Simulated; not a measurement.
What DFT gives for Ge

```xyz
2
Lattice="-0.0046 3.6248 0.0040 3.6146 -0.0046 0.0015 1.8038 1.8070 -2.8571" Properties=species:S:1:pos:R:3 pbc="T T T"
Ge    1.8209    1.9317   -0.4510
Ge    5.3965    5.2276   -2.8445
```

The numbers come from plane-wave PAW DFT: r2SCAN, no spin polarisation, 500 eV, 6×6×6 (shifted by 0, 0.5, 0.5 steps) k points, fermi-dirac occupations (width 0.1 eV). Nothing was relaxed.

What does the stress say?

The pressure is 9.8 GPa (compression positive), so with the atoms held at these fractions the cell would first expand; the forces are large, so a full relaxation may end otherwise. The principal stresses 3.8, 10.5, 15.0 GPa differ, so its shape would change too.

Is there a gap?

It is a metal, with about 0.87 states/eV a cell as the mean within 0.25 eV of the Fermi level, mostly Ge p (86 %) and Ge s (12 %).

Where is the largest force?

The largest is on Ge1 (and as large on other atoms): 1.20 eV/Å, components (-0.29, -1.16, -0.09). It makes 144° with the line to a nearest neighbour, Ge2 at 2.36 Å, pointing away from it.

What do density and ELF say about some of the short contacts?

Ge–Ge at 2.36 Å: least valence density 0.56 e/Å³ and ELF 0.71 there. These are pseudo-fields; inside the PAW spheres they differ from the all-electron ones.

Origin: a known structure type with other elements, at an estimated volume, so it need not be a known compound. Caveats: the k mesh is coarse if the cell is a metal.

Time and hardware: the run behind this (2 atoms in its input) took 40 s on one thread (processor not recorded). The program was a development build.
